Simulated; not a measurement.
NaH in the CsCl-type structure at its r2SCAN geometry, run in a PAW code at 4 levels of theory. All values are calculated for a non-magnetic cell, which may be hypothetical.

The LDA input:
```yaml
crystal:
  lattice:
    - [2.9323911888, 0.0, 0.0]
    - [0.0, 2.9323911888, 0.0]
    - [0.0, 0.0, 2.9323911888]
  atoms:
    - { symbol: Na, position: [0.0, 0.0, 0.0] }
    - { symbol: H, position: [0.5, 0.5, 0.5] }
kpoints:
  mp_grid: { grid: [8, 8, 8] }
  band_path:
    path:
      - [0.0, 0.0, 0.0]
      - [0.0, 0.5, 0.0]
      - [0.5, 0.5, 0.0]
      - [0.5, 0.5, 0.5]
      - [0.0, 0.0, 0.5]
    npoints: 1
hamiltonian:
  xc: lda
scf:
  occupations: { method: fixed }
  n_extra_bands: 4
output:
  forces: true
  stress: true
  eigenvalues: true
  write_density: true
  write_potential: true
  elf: true
  volumetric_format: npy
```

Main results, then, where recorded, the levels near the gap in eV from the Fermi energy (columns number the bands from 0), one row a point of the path (Γ, X, M, R, X):
```
Crystal: 2 atoms, lattice volume = 25.215 Å³
Symmetry: 48 space group operations
Space group: Pm-3m (ITA 221)
```
```
Basis set: ecut = 420 eV, 485 PW (Γ)
k-points: 35 of 512
SCF converged after 6 iterations
Free energy (F): -1482.377864 eV
Fermi energy:    3.574240 eV
--- Stress (GPa, compression-positive) ---
       -1.542370       0.000000       0.000000
        0.000000      -1.542370       0.000000
        0.000000       0.000000      -1.542370
  P = ⅓ Tr σ = -1.5424 GPa (-15.424 kbar)
```
```tsv
band_1	band_2	band_3	band_4	band_5	band_6	band_7
-24.732	-24.732	-24.732	-6.283	8.682	10.550	10.550
-24.930	-24.715	-24.715	-3.636	0.577	10.812	13.747
-24.895	-24.895	-24.699	-1.865	3.879	3.879	6.405
-24.868	-24.868	-24.868	0.000	6.546	6.546	6.546
-24.930	-24.715	-24.715	-3.636	0.577	10.812	13.747
```

LDA gives an indirect gap of 0.58 eV, from R to X; the least direct gap is 4.21 eV at X.

r2SCAN. Against the first input these blocks differ (the band path and keys that only write files left aside):
```yaml
hamiltonian:
  xc: r2scan
```

```
Basis set: ecut = 500 eV, 619 PW (Γ)
k-points: 35 of 512
SCF converged after 6 iterations
Free energy (F): -1504.824652 eV
Fermi energy:    3.354289 eV
--- Stress (GPa, compression-positive) ---
        0.008477       0.000000       0.000000
        0.000000       0.008477       0.000000
        0.000000       0.000000       0.008477
  P = ⅓ Tr σ = 0.0085 GPa (0.085 kbar)
```
```tsv
band_1	band_2	band_3	band_4	band_5	band_6	band_7
-25.385	-25.385	-25.385	-6.085	9.869	11.945	11.945
-25.565	-25.369	-25.369	-3.565	1.596	12.141	15.344
-25.533	-25.533	-25.355	-1.839	4.848	4.848	7.909
-25.508	-25.508	-25.508	0.000	7.441	7.441	7.441
-25.565	-25.369	-25.369	-3.565	1.596	12.141	15.344
```

With r2SCAN the valence top lies at R and the conduction bottom at X, 1.60 eV higher; the smallest vertical gap, at X, is 5.16 eV. The mean stress is close to zero (0.01 GPa).

Problem. In the first input these blocks are replaced (the band path and keys that only write files left aside):
```yaml
kpoints:
  mp_grid: { grid: [6, 6, 6] }
hamiltonian:
  xc: pbe0
```
What comes out?

Solution.
```
Basis set: ecut = 420 eV, 485 PW (Γ)
k-points: 20 of 216
hybrid outer 1: dexx = +1.927e-3 eV, tail = 8.02e-6 eV
hybrid outer 2: dexx = +7.320e-8 eV, tail = 2.33e-9 eV, Δε = 3.30e-3 eV
hybrid SCF converged: 2 outer / 9 inner (+3 warm-up)
Free energy (F): -1502.740239 eV
Fermi energy:    2.686981 eV
--- Stress (GPa, compression-positive) ---
        0.310890       0.000000       0.000000
        0.000000       0.310890       0.000000
        0.000000       0.000000       0.310890
  P = ⅓ Tr σ = 0.3109 GPa (3.109 kbar)
```
```tsv
band_1	band_2	band_3	band_4	band_5	band_6	band_7
-27.063	-27.063	-27.063	-6.673	11.046	12.887	12.887
-27.250	-27.047	-27.047	-3.877	2.594	13.239	16.194
-27.215	-27.215	-27.031	-1.982	5.963	5.963	8.818
-27.190	-27.190	-27.190	0.000	8.654	8.654	8.654
-27.250	-27.047	-27.047	-3.877	2.594	13.239	16.194
```
With PBE0 the valence top lies at R and the conduction bottom at X, 2.59 eV higher; the smallest vertical gap, at X, is 6.47 eV. The mean stress, +0.3 GPa, is small, and the program warns that its thresholds are loose for a hybrid's stress.

r2SCAN0. Against the first input these blocks differ (the band path and keys that only write files left aside):
```yaml
kpoints:
  mp_grid: { grid: [6, 6, 6] }
hamiltonian:
  xc: r2scan0
```

```
Basis set: ecut = 500 eV, 619 PW (Γ)
k-points: 20 of 216
hybrid outer 1: dexx = +5.373e-4 eV, tail = 4.76e-6 eV
hybrid outer 2: dexx = +7.400e-8 eV, tail = 1.36e-8 eV, Δε = 1.40e-3 eV
hybrid SCF converged: 2 outer / 9 inner (+3 warm-up)
Free energy (F): -1504.563003 eV
Fermi energy:    2.527381 eV
--- Stress (GPa, compression-positive) ---
       -0.211350       0.000000       0.000000
        0.000000      -0.211350       0.000000
        0.000000       0.000000      -0.211350
  P = ⅓ Tr σ = -0.2113 GPa (-2.113 kbar)
```
```tsv
band_1	band_2	band_3	band_4	band_5	band_6	band_7
-27.665	-27.665	-27.665	-6.687	11.638	13.432	13.432
-27.845	-27.649	-27.649	-3.920	2.960	13.860	16.799
-27.812	-27.812	-27.635	-2.013	6.316	6.316	9.414
-27.787	-27.787	-27.787	0.000	8.998	8.998	8.998
-27.845	-27.649	-27.649	-3.920	2.960	13.860	16.799
```

With r2SCAN0 the valence top lies at R and the conduction bottom at X, 2.96 eV higher; the smallest vertical gap, at X, is 6.88 eV. The mean stress, -0.2 GPa, is small, and the program warns that its thresholds are loose for a hybrid's stress.

Small level splittings and stresses of the hybrids carry the error of their coarser meshes.

Totals of different functionals can't be compared.

The meshes of the hybrids are coarse, so their gaps aren't converged to the digits shown.

Wall-clock times with 2 atoms in the input: LDA single point, 1.3 s; PBE band structure, 1.4 s; r2SCAN single point, 2.4 s; r2SCAN relaxation, 6 s; PBE relaxation, 11 s; PBE0 single point, 30 s; r2SCAN0 single point, 55 s. They ran on 2 threads of Intel Xeon at 2.5 GHz (Skylake/Cascade Lake). Launch command: `dft run input.yaml --threads 2 --pin off --max-ram 2211MiB --backend cpu --events-out ev --progress --plain --runs-dir out`. The times give a sense of scale, and aren't a controlled comparison. The hosts were shared with other jobs. The program was a development build.
